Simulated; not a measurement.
The elements of this relaxed trial crystal are hidden behind letters.

```
lattice vectors (Å)
   3.3683   -3.2961    0.0000
   3.3683    3.2961    0.0000
  -0.0321    0.0000    6.1156
fractional positions
X 0.4952 0.4952 0.0032
Z 0.0149 0.0149 0.7227
Z 0.9923 0.9923 0.2329
Z 0.5194 0.5194 0.5036
Q 0.3007 0.6977 0.7402
Q 0.2975 0.6977 0.2673
Q 0.8059 0.8059 0.0120
Q 0.8033 0.8033 0.5036
Q 0.6977 0.3007 0.7402
Q 0.6977 0.2975 0.2673
Q 0.1830 0.1830 0.0010
Q 0.1921 0.1921 0.5058
```

All numbers below come from an electronic-structure code, DFT PBE, scalar-relativistic, plane waves, PAW. Cutoff 420 eV, Γ-centred 6×6×6 mesh (12-atom cell), Gaussian smearing of 0.02 eV, no spin polarisation.

```
Space group                               : Cm (No. 8)
Conventional cell                         : a = 6.737 Å, b = 6.592 Å, c = 6.116 Å, β = 90.3°
Volume per atom                           : 11.32 Å³
Density                                   : 5.50 g/cm³
Energy over the elements                  : −3.106 eV/atom
Gap on the 6×6×6 mesh of the 12-atom cell : 2.21 eV
```

Energies are uncorrected and count from the elements' standard states at the same level.

Question: X is a d-block element of period 6, Z is a d-block element of period 4 and Q is a p-block element of period 2. Which elements are they?

Answer: X = Hf, Z = Ti, Q = O, so the formula is HfTi3O8. Density times volume gives a mean mass of 5.50 × 11.32/1.6605 = 37.5 u per atom, and this set has 37.5 u. Around Hf lie 6 O at 2.07–2.10 Å, 2 Ti at 3.06 Å, 8 O at 3.53–3.70 Å and 7 Ti at 3.58–3.72 Å; Ti on its first site has 1 O at 1.79 Å, 4 O at 1.95–2.04 Å, 1 O at 2.27 Å, 2 Ti at 3.00–3.12 Å, 4 O at 3.42–3.52 Å, 4 Ti at 3.56–3.66 Å, 3 Hf at 3.65–3.72 Å and 2 O at 3.71 Å; O on a site of symmetry 1 has 2 Ti at 1.96–1.99 Å and 1 Hf at 2.07 Å; 7 more sites not described. Other sets within the hints have nearly the same mass, so mass alone doesn't settle it; this one was computed.

Spin–orbit coupling, which can matter for Hf, is left out. Kohn–Sham gaps at this level usually fall short of measured ones. This cell was reached by moving the atoms of another relaxed cell at random and relaxing again, last within the group found; it had no such test of its own.

Wall time of the runs with 12 atoms in the input, where recorded: PBE single point, 3.9 s; PBE cell relaxation, 75 s. They ran on 4 threads of Intel Xeon Platinum 8488C (Sapphire Rapids). Launch command: `dft run input.yaml --threads 4 --pin off --max-ram 8192MiB --backend cpu --events-out ev --progress --plain --runs-dir out`. This isn't a like-for-like benchmark. The hosts were shared, and the program was a development build.
